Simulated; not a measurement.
# ThTeO (PbFCl-type structure)

Method: PBE, scalar-relativistic; no spin polarisation; PAW, 420 eV, 8×8×4 k-mesh, Gaussian smearing of 0.05 eV; PAW files: the program's generated set soft_2.

```yaml
crystal:
  lattice:
    - [4.03653, 0.00000, 0.00000]
    - [0.00000, 4.03653, 0.00000]
    - [0.00000, 0.00000, 9.12560]
  atoms:
    - { symbol: Th, position: [0.50000, 0.00000, 0.14467] }
    - { symbol: Th, position: [0.00000, 0.50000, 0.85533] }
    - { symbol: O, position: [0.00000, 0.00000, 0.00000] }
    - { symbol: O, position: [0.50000, 0.50000, 0.00000] }
    - { symbol: Te, position: [0.50000, 0.00000, 0.67516] }
    - { symbol: Te, position: [0.00000, 0.50000, 0.32484] }
```

The Crystallography Open Database holds a cell of this formula and space group, from which this one stands far in volume, proportions or bonds. The database's entry of this formula in the relaxed cell's space group, P4/nmm, has axes of 4.117 × 4.117 × 7.529 Å and 21.27 Å³/atom (2012), the relaxed one 4.037 × 4.037 × 9.126 Å and 24.78.

The cell above was scaled in volume, and shape and atoms were relaxed at each volume within its symmetry. Energies are counted from the cell above.

```
V (Å³/atom)  ΔE (meV/atom)  P (GPa)  gap on the mesh (eV)
      23.42            2.0     0.49                  0.59
      23.79            1.0     0.38                  0.64
      24.29            0.2     0.18                  0.69
      24.78            0.0    -0.01                  0.74
      25.28            0.2    -0.14                  0.78
      25.77            0.6    -0.19                  0.81
      26.52              ?        ?                     ?
      27.26            2.2    -0.21                  0.86
```

Question: Fill in the withheld row.

Answer: ΔE (meV/atom): 1.4, P (GPa): -0.23, gap on the mesh (eV): 0.84.

Question: Can a bulk modulus be trusted from these points?

Answer: No. The energies are smooth (scatter 0.02 meV/atom), but the pressures don't fall steadily as the cell grows, and the fit's B0′ of 18.3 is out of the usual range: the curve is too flat or too lopsided over this range, as for soft or weakly bound crystals, and a third-order form can't fix it.

Kohn–Sham gaps of semilocal functionals lie under measured ones, often by a third or more. No spin–orbit coupling, a notable omission for heavy elements. The structure is layered, and this functional has no dispersion term, so the layers' spacing is poorly fixed, often too long, and so is what hangs on it.

Wall-clock times with 6 atoms in the input, where recorded: PBE single point, 28 s; PBE fixed-volume relaxation (7 runs), 23 to 33 s each. They ran on 4 threads of Arm Neoverse V2. Launch command: `dft run input.yaml --threads 4 --pin off --max-ram 8192MiB --backend cpu --events-out ev --progress --plain --runs-dir out`. This isn't a like-for-like benchmark. The hosts were shared, so the times are rough. The program was a development build.
